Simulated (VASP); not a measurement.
# ZnH₂: screened Coulomb integrals of an active space by constrained RPA: how much room the molecule needs

ZnH₂, molecule in box, 3 atoms in the cell. PBE, constrained RPA for the effective Coulomb interaction; PAW potentials Zn_GW, H_GW (PBE set).

| Room added around the molecule (Å) | Target states | Empty bands asked for | Screened Coulomb integral, mean over all pairs of target states (eV) | Bare Coulomb integral, mean over all pairs (eV) | Screened exchange between different states, mean (eV) | Bare exchange between different states, mean (eV) | Time (s) |
|---|---|---|---|---|---|---|---|
| 5 | HOMO and LUMO | 85 | 7.13 | 8.61 | 0.22 | 0.29 | 8.9 |
| 7 | HOMO to LUMO+1 | 189 | 6.69 | 7.50 | 0.24 | 0.30 | 22 |
| 9 | HOMO to LUMO+1 | 356 | ? | ? | ? | ? | 84 |
| 11 | HOMO to LUMO+1 | 599 | 6.45 | 7.02 | – | – | 187 |

What would be expected in the open row?

Answer: Screened Coulomb integral, mean over all pairs of target states (eV): 6.54, Bare Coulomb integral, mean over all pairs (eV): 7.17, Screened exchange between different states, mean (eV): 0.23, Bare exchange between different states, mean (eV): 0.29.

Limits: row 4: bands 8 and 9 have equal energies, and equal levels are mixed arbitrarily, so single integrals with them aren't fixed.

## Input of the first row

INCAR.step1:
```
  ENCUT = 420
  PREC = Accurate
  ISMEAR = -1
  SIGMA = 0.02
  LASPH = True
  EDIFF = 1E-7
  GGA = PE
  ALGO = Normal
  NELM = 150
  LWAVE = True
  LCHARG = False
```

INCAR.step2, as INCAR.step1 but for:
```
- NELM = 150
+ NELM = 40
+ NELMIN = 12
+ NBANDS = 92
+ LOPTICS = True
```

INCAR.step3:
```
  ENCUT = 420
  PREC = Accurate
  ISMEAR = -1
  SIGMA = 0.02
  LASPH = True
  GGA = PE
  ALGO = CRPA
  NBANDS = 96
  ENCUTGW = 80
  PRECFOCK = Fast
  LOCALIZED_BASIS = BLOCH
  LWAVE = False
  LCHARG = False
  NCRPA_BANDS = 7 8
  NTARGET_STATES = 7 8
```

KPOINTS:
```
k-points
0
Gamma
  1 1 1
```

POSCAR:
```
ZnH2
1.0
    6.1900000000      0.0000000000      0.0000000000
    0.0000000000      7.6900000000      0.0000000000
    0.0000000000      0.0000000000      5.9400000000
Zn H
1 2
Direct
    0.4999919100      0.5000000000      0.5000084200
    0.5960016200      0.6750065000      0.5791161600
    0.4039983800      0.3249935000      0.4208838400
```

Commands (each step's output is kept before the next begins):
```
cat potpaw_PBE.64/Zn_GW/POTCAR potpaw_PBE.64/H_GW/POTCAR > POTCAR
cp INCAR.step1 INCAR
mpirun -np 8 vasp_std > vasp.out
cp INCAR.step2 INCAR
mpirun -np 8 vasp_std > vasp.out
cp INCAR.step3 INCAR
mpirun -np 8 vasp_std > vasp.out
```

VASP 6.6.1 took 8.9 s on 8 cores (Intel Xeon Platinum 8488C (Sapphire Rapids)), a shared host.
